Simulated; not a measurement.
Input

```yaml
crystal:
  lattice:
    - [3.1885949333, 0.0, 0.0]
    - [-1.5942974667, 2.7614042146, 0.0]
    - [0.0, 0.0, 5.0458258873]
  atoms:
    - { symbol: Hf, position: [0.3333333333, 0.6666666667, 0.25] }
    - { symbol: Hf, position: [0.6666666667, 0.3333333333, 0.75] }
hamiltonian:
  xc: blyp
  pseudopotentials:
    kind: paw
    paw:
      Hf: "pseudopotentials/Hf.paw"
basis:
  ecutwfc: 420
  fft_grid_basis: typed
kpoints:
  mp_grid: { grid: [18, 18, 10], shift: [0, 0, 0] }
magnetization:
  spin_polarized: false
scf:
  occupations: { method: fermi_dirac, width: 0.1 }
output:
  stress: true
```

and its output:

```
Engine: dft, x86_64-unknown-linux-gnu
Pseudopotentials: kind: paw
Pseudopotential: Hf, paw, valence charge 26, recommended cutoff 420 eV (normal) 
Functional definition: BLYP
  parameter beta = 0.0042
  parameter a = 0.04918
  parameter b = 0.132
  parameter c = 0.2533
  parameter d = 0.349
  exchange = b88_x(beta = beta)
  correlation = lyp_c(a = a, b = b, c = c, d = d)
Crystal: 2 atoms, lattice volume = 44.428 Å³
Basis set: ecut = 420 eV, 857 PW (Γ), exchange–correlation on 48×48×72 points (8 copies of the dense FFT grid, shifted against one another)
Bands: 32, of which v1, the nominal top of the filled ones, is band 26 counted from 1 (25 counted from 0)
Symmetry: 24 space group operations
Space group: P63/mmc (ITA 194), of the structure as read, at distance tolerance 3.5e-5 Å
k-points: 222 of 3240
Non-local potential: Hf, projectors of the file, l = 0: 3, l = 1: 2, l = 2: 2, l = 3: 3
PAW form: soft (Blöchl's): semilocal exchange-correlation on the pseudo side does not see the compensation charge
PAW frozen core: Hf, regenerated for the run's functional, and the local potential with it (the file was generated under x = pbe(κ = 0.804, μ = 0.2195149727645171), c = pbe(β = 0.06672455060314922))
PAW one-centre angular grid: Hf, 590 points (default); XC on 64 Gauss nodes
Initial density: superposition of atomic densities (neutral atoms: chi_scale 0, normalization atom), corrected by the library's trained network
Initial wavefunctions: pseudopotential atomic-orbital guess
Functional: x = b88, c = lyp
SCF iter   1: F=—  HF=-31490.023910 eV  |F-HF|=—  |Δ(HF+E_count)|=         —  Δρ=5.54e-3  dr2=9.78e-3  ethr=1.77e-3  ⟨swp⟩=4.5  Hψ=23354  notcnv=0
SCF iter   2: F=—  HF=-31490.023438 eV  |F-HF|=—  |Δ(HF+E_count)|=   4.72e-4  Δρ=3.62e-3  dr2=5.46e-3  ethr=1.88e-5  ⟨swp⟩=3.0  Hψ=14766  notcnv=0
SCF iter   3: F=—  HF=-31490.024022 eV  |F-HF|=—  |Δ(HF+E_count)|=   5.85e-4  Δρ=1.42e-3  dr2=8.23e-4  ethr=1.05e-5  ⟨swp⟩=2.0  Hψ=11108  notcnv=0
SCF iter   4: F=—  HF=-31490.023814 eV  |F-HF|=—  |Δ(HF+E_count)|=   2.08e-4  Δρ=3.14e-4  dr2=2.15e-5  ethr=1.58e-6  ⟨swp⟩=2.0  Hψ=12479  notcnv=0
SCF iter   5: F=—  HF=-31490.023812 eV  |F-HF|=—  |Δ(HF+E_count)|=   1.29e-6  Δρ=1.35e-4  dr2=7.04e-6  ethr=4.14e-8  ⟨swp⟩=2.0  Hψ=13106  notcnv=0
SCF iter   6: F=—  HF=-31490.023820 eV  |F-HF|=—  |Δ(HF+E_count)|=   7.73e-6  Δρ=3.51e-5  dr2=6.71e-7  ethr=1.35e-8  ⟨swp⟩=2.0  Hψ=11127  notcnv=0
SCF iter   7: F=—  HF=-31490.023820 eV  |F-HF|=—  |Δ(HF+E_count)|=   1.69e-7  Δρ=8.40e-6  dr2=3.78e-8  ethr=1.92e-10  ⟨swp⟩=5.6  Hψ=31604  notcnv=0
SCF iter   8: F=-31490.023820 eV  HF=-31490.023820 eV  |F-HF|=2.51e-10  |Δ(HF+E_count)|=   4.13e-8  Δρ=2.76e-6  dr2=1.96e-9  ethr=7.26e-11  ⟨swp⟩=5.1  Hψ=27622  notcnv=0
SCF 1 converged in 8 iterations: F = -31490.023820 eV  dr2 = 1.96e-9
SCF converged after 8 iterations
Free energy (F): -31490.023820 eV
Harris-Foulkes:  -31490.023820 eV  (|F-HF|=2.51e-10)
Internal energy: -31489.966316 eV  (E = F + TS)
E sigma→0 (E₀):  -31489.995068 eV
Entropy (-TS):   -0.057504 eV (-28.752 meV/atom)
Fermi energy:    20.531704 eV
--- Per-component energies (eV) ---
  E_band       = 104.223988
  E_kinetic    = 851.160814
  E_local      = -10106.680796  (includes V_loc(G=0)·N_el)
  E_nonlocal   = -2491.699084
  E_hartree    = 4763.025547
  E_xc         = -595.668958
  E_vxc        = -523.986570  (∫ρ·V_xc dr)
  E_paw        = -13910.738715  (= ΣΔE_a)
  E_vpaw       = 2849.382942  (= ΣTr[D̂ρ^β])
  E_aug_tail   = -0.000003  (compensation charges beyond the density's cutoff)
  E_ewald      = -9999.528386
  E_core_change = 0.163265  (= ΣΔE_core)
  E_smearing   = -0.057504  (= −TS)
  E_closure    = 0.000000  (closes the sum)
  Σ components = -31490.023820   (vs F -31490.023820, Δ=0.00e0)
--- Stress (GPa, compression-positive) ---
        4.347154       0.000000       0.000000
        0.000000       4.347154       0.000000
        0.000000       0.000000       4.565011
  P = ⅓ Tr σ = 4.4198 GPa (44.198 kbar)
```

Run time: a run of the BLYP equation of state behind this (2 atoms in its input) needed 3.3 s of wall time on 4 threads (processor not recorded). The program was a development build.
